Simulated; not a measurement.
**Pressure against volume in As4Se**

The cell was found from a structure generator's guess, not taken from experiment.

Computed with DFT PBE, scalar-relativistic, plane waves, PAW. Cutoff 420 eV, Γ-centred 10×10×4 mesh (5-atom cell), Gaussian smearing of 0.10 eV, no spin polarisation.

```
As Se
1.0
     3.43399   -1.89367    0.00000
     3.43399    1.89367    0.00000
    -3.22936    0.00000    8.48051
As Se
4 1
Cartesian
  -1.3572 0.0000 6.6363
  1.0183 0.0000 5.2643
  2.6203 0.0000 3.2162
  4.9958 0.0000 1.8443
  0.0000 0.0000 0.0000
```

The cell was set to several volumes, with shape and atoms relaxed at each where symmetry leaves them free. Pressure is positive in compression, and energies count from the lowest row. No row has a gap on its mesh.

```tsv
row	V (Å³/atom)	P (GPa)	ΔE (meV/atom)
1	19.412	6.77	47.6
2	20.074	4.59	25.8
3	20.735	?	?
4	21.397	1.13	2.7
5	22.059	0.00	0.0
6	22.721	-1.24	2.5
7	23.383	-2.22	9.8
8	24.265	-2.62	22.2
```

Question: Find B = −V·ΔP/ΔV from rows 4 and 6 and from rows 1 and 2, and from the two its slope B′ and its value B0 at zero pressure.

Answer: Rows 4 and 6 give −(21.397 + 22.721)/2 × (-1.24 − (1.13))/(22.721 − 21.397) = 39.5 GPa at a mean pressure of -0.06 GPa. Rows 1 and 2 give −(19.412 + 20.074)/2 × (4.59 − (6.77))/(20.074 − 19.412) = 65.0 GPa at a mean pressure of 5.68 GPa. So B′ = (65.0 − 39.5)/(5.68 − (-0.06)) = 4.44 and B0 = 39.5 − 4.44 × (-0.06) = 39.8 GPa. A third-order Birch–Murnaghan fit to all the energies gives B0 = 38.0 GPa and B′ = 5.0.

Question: Estimate the pressure and energy of row 3.

Answer: From row 5, V0 = 22.059 × (1 + (0.00)/39.8) = 22.059 Å³/atom. Murnaghan's form P = (B0/B′)·[(V0/V)^B′ − 1] gives (39.8/4.44) × [(22.059/20.735)^4.44 − 1] = 2.84 GPa; the computed pressure is 2.78 GPa, so the estimate is off by +0.06 GPa. The work of compression from row 4, with the mean of the two pressures, gives ΔE = 2.7 + (2.84 + 1.13)/2 × (21.397 − 20.735)/160.2 × 1000 = 10.9 meV/atom (1 eV/Å³ = 160.2 GPa); the computed value is 10.3 meV/atom.

All volumes keep the k mesh of the relaxed cell. A structure relaxed within its symmetry needn't be a true minimum.

Wall time of the runs with 5 atoms in the input, where recorded: PBE fixed-volume relaxation (7 runs), 79 s to 3.5 min each; PBE cell relaxation (2 runs), 58 s to 3.1 min each. They ran on one thread of Intel Xeon 6975P-C (Granite Rapids). Launch command: `dft run input.yaml --threads 1 --pin off --max-ram 2560MiB --backend cpu --events-out ev --progress --plain --runs-dir out`. The times give a sense of scale, and aren't a controlled comparison. The hosts were shared with other jobs. The program was a development build.
